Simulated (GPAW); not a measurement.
CuO:

```
CELL_PARAMETERS angstrom
0.00000 2.32725 2.32725
2.32725 0.00000 2.32725
2.32725 2.32725 0.00000
ATOMIC_POSITIONS crystal
Cu 0.00000 0.00000 0.00000
O 0.25000 0.25000 0.25000
```

Measurements of this composition are mostly on another form, of space group No. 15.

Base run:

- Program: GPAW 26.7.0
- Functional: PBE
- Potentials or basis: GPAW PAW data sets (gpaw-data 1.2.1)
- Cutoff: 800 eV
- Basis: pw
- k mesh: 10 × 10 × 10
- Occupations: fermi-dirac, width 0.05 eV
- Spin: no spin polarisation

Its results: pressure -8.5 GPa.

**Question.** The run is repeated on the same cell with these changes: hubbard terms from none to Cu d U = 6 eV. What comes out?

**Answer.** Pressure -7.8 GPa.

Caveats: with this Cu data set, volumes or pressures lay over 1.5 % or 2 GPa off other programs in two to four cells of ten; an odd number of electrons without spin polarisation forces a metal; a magnetic or distorted state may lie lower; the run has no spin polarisation; U without spin polarisation on a metal has little footing (some runs).

Wall time of the runs with 2 atoms in the input: PBE band structure, 44 s; PBE+U band structure, 44 s. They ran on one thread of Arm Neoverse V2. The times give a sense of scale, and aren't a controlled comparison. The hosts were shared, so the times are rough.
